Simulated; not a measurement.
# Single run: SrMg₂Sn₂

Input:

```yaml
crystal:
  lattice:
    - [2.065091, 3.576842, 0.0]
    - [-2.065091, 3.576842, 0.0]
    - [0.0, -2.384561, 8.752891]
  atoms:
    - { symbol: Sn, position: [0.0, 0.0, 0.0] }
    - { symbol: Sn, position: [0.5831, 0.5831, 0.7493] }
    - { symbol: Mg, position: [0.3848, 0.3848, 0.1544] }
    - { symbol: Mg, position: [0.2, 0.2, 0.6] }
    - { symbol: Sr, position: [0.7918, 0.7918, 0.3754] }
  symmetry: { tolerance: 0.0003 }
kpoints:
  mp_grid: { grid: [5, 5, 5], shift: [0, 0, 0] }
magnetization:
  spin_polarized: false
scf:
  occupations: { method: cold, width: 0.0504 }
  n_extra_bands: 4
hamiltonian:
  pseudopotentials: { kind: paw }
  xc: pbe
basis:
  ecutwfc: 420
  ecutrho_ratio: 4
output:
  forces: true
  stress: true
  eigenvalues: true
  write_density: true
  write_potential: true
  elf: true
  volumetric_format: npy
```

Run with:

```bash
dft run input.yaml --threads 1 --pin off --max-ram 2560MiB --backend cpu --events-out ev --progress --plain --runs-dir out
```

Origin of the cell: a known structure type with other elements, at an estimated volume, so it need not be a known compound.

Output (shortened):

```
scf.n_extra_bands = 4 over 29 filled bands (N_el = 58.0): the run solves 33 bands
Pseudopotentials: kind: paw
Pseudopotential: Sn, paw, valence charge 14, recommended cutoff 420 eV (normal), Sn.paw
Pseudopotential: Mg, paw, valence charge 10, recommended cutoff 420 eV (normal), Mg.paw
Pseudopotential: Sr, paw, valence charge 10, recommended cutoff 420 eV (normal), Sr.paw
Functional definition: PBE
  exchange = pbe_x(kappa = kappa, mu = beta*pi^2/3)
  correlation = pbe_c(beta = beta)
Crystal: 5 atoms, lattice volume = 129.307 Å³
Basis set: ecut = 420 eV, 2483 PW (Γ), exchange–correlation on 60×60×128 points (8 copies of the dense FFT grid, shifted against one another)
Bands: 33, of which v1, the nominal top of the filled ones, is band 29 counted from 1 (28 counted from 0)
Symmetry: 6 space group operations
[… 8 lines left out …]
Initial density: superposition of atomic densities (neutral atoms: chi_scale 0, normalization atom), corrected by the library's trained network
Functional: x = pbe(κ = 0.804, μ = 0.219515), c = pbe(β = 0.066725)
SCF iter   1: F=—  HF=-19438.386203 eV  Δρ=4.58e-3  dr2=3.30e-1
SCF iter   2: F=—  HF=-19438.364689 eV  S|Δr|=    0.00e0  Δρ=2.81e-3  dr2=1.26e-1  defer=4
SCF iter   3: F=—  HF=-19438.350113 eV  S|Δr|=    0.00e0  Δρ=7.01e-4  dr2=2.21e-3  defer=6
SCF iter   4: F=—  HF=-19438.349877 eV  S|Δr|=    0.00e0  Δρ=3.13e-4  dr2=2.38e-4  defer=6
SCF iter   5: F=—  HF=-19438.349849 eV  S|Δr|=    0.00e0  Δρ=7.51e-5  dr2=1.45e-5  defer=6
SCF iter   6: F=—  HF=-19438.349851 eV  S|Δr|=    0.00e0  Δρ=2.39e-5  dr2=1.54e-6  defer=6
SCF iter   7: F=—  HF=-19438.349851 eV  S|Δr|=    0.00e0  Δρ=8.51e-6  dr2=1.53e-7  defer=6
SCF iter   8: F=-19438.349851 eV  HF=-19438.349851 eV  S|Δr|=    0.00e0  Δρ=3.15e-6  dr2=2.22e-8
SCF 1 converged in 8 iterations: F = -19438.349851 eV  dr2 = 2.22e-8
SCF converged after 8 iterations
Stability not checked: this state was not tested for a lower state beside it, because cold or Methfessel-Paxton smearing, or corrected tetrahedra, fill the levels in a way that the test cannot read (fill_not_monotonic; […]
Free energy (F): -19438.349851 eV
Harris-Foulkes:  -19438.349851 eV  (|F-HF|=1.40e-8)
Internal energy: -19438.348921 eV  (E = F + TS)
E sigma→0 (E₀):  -19438.349541 eV
Entropy (-TS):   -0.000931 eV (-0.186 meV/atom)
Fermi energy:    8.772093 eV
--- Per-component energies (eV) ---
  E_band       = -954.092120
  E_kinetic    = 775.295021
  E_local      = -5909.765457  (includes V_loc(G=0)·N_el)
  E_nonlocal   = 330.821189
  E_hartree    = 2542.609633
  E_xc         = -998.264204
  E_vxc        = -431.515866  (∫ρ·V_xc dr)
  E_paw        = -11550.597013  (= ΣΔE_a)
  E_vpaw       = -804.145405  (= ΣTr[D̂ρ^β])
  E_aug_tail   = -0.000007  (compensation charges beyond the density's cutoff)
  E_ewald      = -4628.448084
  E_smearing   = -0.000931  (= −TS)
  Σ components = -19438.349851   (vs F -19438.349851, Δ=0.00e0)
--- Forces (eV/Å), atoms counted from 1 ---
  atom   1  Sn    -0.000000    -0.000000    -0.867634
  atom   2  Sn     0.000000     0.000000     0.950317
  atom   3  Mg     0.000000    -0.000000    -0.563203
  atom   4  Mg    -0.000000     0.000000     0.397562
  atom   5  Sr     0.000000     0.000000     0.082960
  max |Σ_I F_I| component: 2.07e-6 eV/Å
--- Stress (GPa, compression-positive) ---
       12.169247       0.000000       0.000000
        0.000000      12.169247      -0.000000
        0.000000      -0.000000       7.362026
  P = ⅓ Tr σ = 10.5668 GPa (105.668 kbar)
```

Caveats: the k mesh is coarse if the cell is a metal.

The run took 11 s on 1 thread of Arm Neoverse V2, on a shared host, peak memory 0.37 GiB, from the program's own first density.
